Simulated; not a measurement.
Level of theory: DFT PBE, scalar-relativistic, plane waves, PAW. Plane waves to 420 eV, a 6×6×1 mesh through Γ for the 3-atom cell and 0.02 eV Gaussian smearing; no spin polarisation.

Formation energies are uncorrected and count from the elements' standard states at the same level.

Question: Give a relaxed trial structure of a two-dimensional wide-gap insulator that holds Mg and 1 more element, with a gap near 3.6 eV, a formation energy near −1.03 eV/atom and about 6.5 Å² per atom, in a cell of 3 atoms.

Answer: MgI2, layer group p-4m2 (No. 59). The sheet is periodic along a and b; c holds vacuum. Mg at height 1.68 Å has 4 I at 2.77 Å; I at height 3.36 Å has 2 Mg at 2.77 Å.

```yaml
crystal:
  periodic: [true, true, false]
  lattice:
    - [4.40182, 0.00000, 0.00000]
    - [0.00000, 4.40182, 0.00000]
    - [0.00000, 0.00000, 29.93452]
  atoms:
    - { symbol: Mg, position: [0.50000, 0.50000, 0.30066] }
    - { symbol: I, position: [0.00000, 0.50000, 0.35681] }
    - { symbol: I, position: [0.50000, 0.00000, 0.24450] }
```

The area per atom is 6.46 Å², the thickness between the outermost nuclei is 3.36 Å and the formation energy is −1.025 eV/atom. The gap on the 6×6×1 mesh of the 3-atom cell is 3.57 eV.

The structure comes from a generated guess, relaxed at this level; another structure or a mixture of phases may lie lower. Other answers may fit too; this one was computed.

Spin–orbit coupling, which can matter for I, is left out. Kohn–Sham gaps at this level usually fall short of measured ones. The missing spin–orbit coupling can work the other way here. The reference form of I is held partly by dispersion forces, which this level lacks. A structure relaxed within its symmetry needn't be a true minimum.

Wall times with 3 atoms in the input, where recorded: PBE single point, 14 s; PBE cell relaxation (2 runs), 49 to 71 s each. They ran on one thread of Intel Xeon Platinum 8488C (Sapphire Rapids). Launch command: `dft run input.yaml --threads 1 --pin off --max-ram 2048MiB --backend cpu --events-out ev --progress --plain --runs-dir out`. The times give a sense of scale, and aren't a controlled comparison. The hosts were shared with other jobs. The program was a development build.
